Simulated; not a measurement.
Level of theory: DFT PBE, scalar-relativistic, plane waves, PAW. Settings: cutoff 420 eV, Γ-centred meshes spaced at most about 0.3 Å⁻¹, and about 0.25 Å⁻¹ or finer for metals (2π included), Gaussian smearing. No spin polarisation.

Energies over the elements count from the elements' standard structures at the same level (O₂ as a molecule), with no fitted energy shifts.

These are static total energies at zero pressure. The comparison covers the computed candidates alone. Spin–orbit coupling, which can matter for Bi, is left out.

A search for CdBi3O gave 4 distinct relaxed structures. Coordination counts Bi or Cd atoms around O (for each partner element, those within 1.25 times its shortest distance or 1.15 times the sum of covalent radii, where it is the nearest in units of that sum or under 1.3; the shortest distance is added where it is long for a bond). Cells relaxed within their symmetry can be saddle points.

Q: What is the best candidate for CdBi3O?

A: The one with space group P4/mmm (No. 123), reached from: random cell. It has a = 3.414 Å, c = 12.073 Å, 28.1 Å³/atom, no gap on the mesh. Cd has 2 Bi at 2.92 Å and 4 Cd at 3.41 Å; around Bi on a site of symmetry 4mm lie 1 Cd at 2.92 Å, 1 O at 3.12 Å and 4 Bi at 3.41 Å; around Bi on a site of symmetry 4/mmm lie 4 O at 2.41 Å; O is surrounded by 4 Bi at 2.41 Å and 2 Bi at 3.12 Å. Its energy over the elements is −0.09 eV/atom. Whether it is stable depends on the other phases of the system, which aren't compared here. An observed structure of this formula, if there is one, may be missing.

```cif
data_structure
_symmetry_space_group_name_H-M 'P4/mmm'
_symmetry_Int_Tables_number 123
_cell_length_a 3.4140
_cell_length_b 3.4140
_cell_length_c 12.0728
_cell_angle_alpha 90.000
_cell_angle_beta 90.000
_cell_angle_gamma 90.000
_cell_volume 140.71
loop_
_atom_site_label
_atom_site_type_symbol
_atom_site_symmetry_multiplicity
_atom_site_Wyckoff_symbol
_atom_site_fract_x
_atom_site_fract_y
_atom_site_fract_z
_atom_site_occupancy
Cd1 Cd 1 b 0.00000 0.00000 0.50000 1
Bi1 Bi 2 g 0.00000 0.00000 0.74163 1
Bi2 Bi 1 c 0.50000 0.50000 0.00000 1
O1 O 1 a 0.00000 0.00000 0.00000 1
```

Q: How much higher is the R-3m structure with 26.1 Å³/atom and coordination O 6 from 2.6 Å (reached from: FeBiO3 type (R-3m))?

A: 33 meV/atom. It has no gap on its mesh.

Q: How much higher is the Pm-3m structure with 35.6 Å³/atom and coordination O 12 from 4.0 Å (reached from: KVF3 type (Pm-3m))?

A: 1.21 eV/atom. It has the antiperovskite type. It has no gap on its mesh.
